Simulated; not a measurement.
input.yaml:

```yaml
crystal:
  lattice:
    - [3.2, 0.0, 0.0]
    - [-1.6, 2.7712812921, 0.0]
    - [0.0, 0.0, 5.0624]
  atoms:
    - { symbol: Hf, position: [0.3333333333, 0.6666666667, 0.75] }
    - { symbol: Hf, position: [0.6666666667, 0.3333333333, 0.25] }
basis:
  ecutwfc: 420
  ecutrho_ratio: 4
kpoints:
  mp_grid: { grid: [16, 16, 8] }
hamiltonian:
  xc: pbe
scf:
  occupations: { method: gaussian, width: 0.05 }
output:
  forces: true
  stress: true
  eigenvalues: true
relax:
  f_tol: 0.01
  max_steps: 60
  cell: { stress_tol: 0.04 }
```

Task: Predict the main results.

Result: Final volume 22.55 Å³/atom, energy lowered by 0.1 meV/atom, pressure 0.0 GPa, gap on the mesh zero (metallic) (PBE, scalar-relativistic).

What the program printed, in part:

```
Pseudopotentials: kind: paw
Pseudopotential: Hf, paw, valence charge 26, recommended cutoff 420 eV (normal), Hf.paw
Crystal: 2 atoms, lattice volume = 44.894 Å³
Basis set: ecut = 420 eV, 881 PW (Γ), exchange–correlation on 48×48×72 points (8 copies of the dense FFT grid, shifted against one another)
Bands: 32, of which v1, the nominal top of the filled ones, is band 26 counted from 1 (25 counted from 0)
Symmetry: 24 space group operations
Space group: P63/mmc (ITA 194), of the structure as read, at distance tolerance 3.6e-5 Å
k-points: 150 of 2048
Initial density: superposition of atomic densities (neutral atoms: chi_scale 0, normalization atom), corrected by the library's trained network
Initial wavefunctions: pseudopotential atomic-orbital guess
Functional: x = pbe(κ = 0.804, μ = 0.21951), c = pbe(β = 0.06672)
```

```
SCF iter   1: F=—  HF=-31442.724969 eV  |F-HF|=—  |Δ(HF+E_count)|=         —  Δρ=3.15e-3  dr2=2.34e-3
SCF iter   2: F=—  HF=-31442.725257 eV  |F-HF|=—  |Δ(HF+E_count)|=   2.87e-4  Δρ=1.99e-3  dr2=1.02e-3
SCF iter   3: F=—  HF=-31442.725448 eV  |F-HF|=—  |Δ(HF+E_count)|=   1.92e-4  Δρ=3.18e-4  dr2=4.14e-5
SCF iter   4: F=—  HF=-31442.725451 eV  |F-HF|=—  |Δ(HF+E_count)|=   2.38e-6  Δρ=1.75e-4  dr2=7.82e-6
SCF iter   5: F=—  HF=-31442.725449 eV  |F-HF|=—  |Δ(HF+E_count)|=   2.24e-6  Δρ=5.48e-5  dr2=7.08e-7
SCF iter   6: F=-31442.725449 eV  HF=-31442.725449 eV  |F-HF|=9.48e-9  |Δ(HF+E_count)|=   4.68e-7  Δρ=1.34e-5  dr2=4.30e-8
SCF 1 converged in 6 iterations: F = -31442.725449 eV  dr2 = 4.30e-8
relax step   1: F+E_penalty+E_count = -31442.72544905 eV  Δ(F+E_penalty+E_count) = +0.000e0 eV  max|allowed force component| = 1.110e-16 eV/Å  Δτ_max = 0.0000 Å  P = +0.471 GPa  Ω = 44.894 Å³  (6 SCF iters, dr2 threshold 1.00e-7 eV, accepted)
SCF iter   1: F=—  HF=-31442.725003 eV  |F-HF|=—  |Δ(HF+E_count)|=         —  Δρ=3.00e-4  dr2=1.92e-5
SCF iter   2: F=—  HF=-31442.725027 eV  |F-HF|=—  |Δ(HF+E_count)|=   2.46e-5  Δρ=1.51e-4  dr2=6.71e-6
...
SCF 2 converged in 5 iterations: F = -31442.725027 eV  dr2 = 1.69e-8
SCF 3 converged in 8 iterations: F = -31442.725687 eV  dr2 = 6.96e-13
...
SCF iter   2: F=—  HF=-31442.725746 eV  |F-HF|=—  |Δ(HF+E_count)|=   2.87e-5  Δρ=4.41e-6  dr2=3.65e-9
SCF iter   3: F=—  HF=-31442.725746 eV  |F-HF|=—  |Δ(HF+E_count)|=  5.60e-10  Δρ=2.58e-6  dr2=9.46e-10
SCF iter   4: F=-31442.725746 eV  HF=-31442.725746 eV  |F-HF|=1.82e-11  |Δ(HF+E_count)|=  4.55e-10  Δρ=2.42e-7  dr2=1.19e-11
SCF 4 converged in 4 iterations: F = -31442.725746 eV  dr2 = 1.19e-11
```

```
SCF converged after 4 iterations
Free energy (F): -31442.725746 eV
E sigma→0 (E₀):  -31442.724893 eV
Entropy (-TS):   -0.001705 eV (-0.853 meV/atom)
Fermi energy:    19.743530 eV
--- Forces (eV/Å), atoms counted from 1 ---
  atom   1  Hf     0.00000000     0.00000000     0.00000000
  atom   2  Hf     0.00000000     0.00000000     0.00000000
--- Stress (GPa, compression-positive) ---
       -0.000793       0.000000       0.000000
        0.000000      -0.000793       0.000000
        0.000000       0.000000      -0.011797
  P = ⅓ Tr σ = -0.0045 GPa (-0.045 kbar)
--- Relaxed structure (3 steps of the walk, 2 accepted, 1 SCFs on fresh bases) ---
  F+E_penalty+E_count = -31442.72574597 eV   max|allowed force component| = 1.850e-16 eV/Å   (the final SCF, on the basis selected at the relaxed cell)
  cell:  # Å, volume = 45.0918 Å³
    - [3.20542, 0.0, 0.00000]
    - [-1.60271, 2.77597, 0.00000]
    - [0.00000, 0.00000, 5.06754]
  atoms:
    - { symbol: Hf, position: [0.33333, 0.66667, 0.75] }
    - { symbol: Hf, position: [0.66667, 0.33333, 0.25] }
```

These numbers lack spin–orbit coupling.

Wall-clock times with 2 atoms in the input: PBE cell relaxation, 20 s; PBE single point, 22 s. They ran on 2 threads (processor not recorded). The times give a sense of scale, and aren't a controlled comparison. The program was a development build.
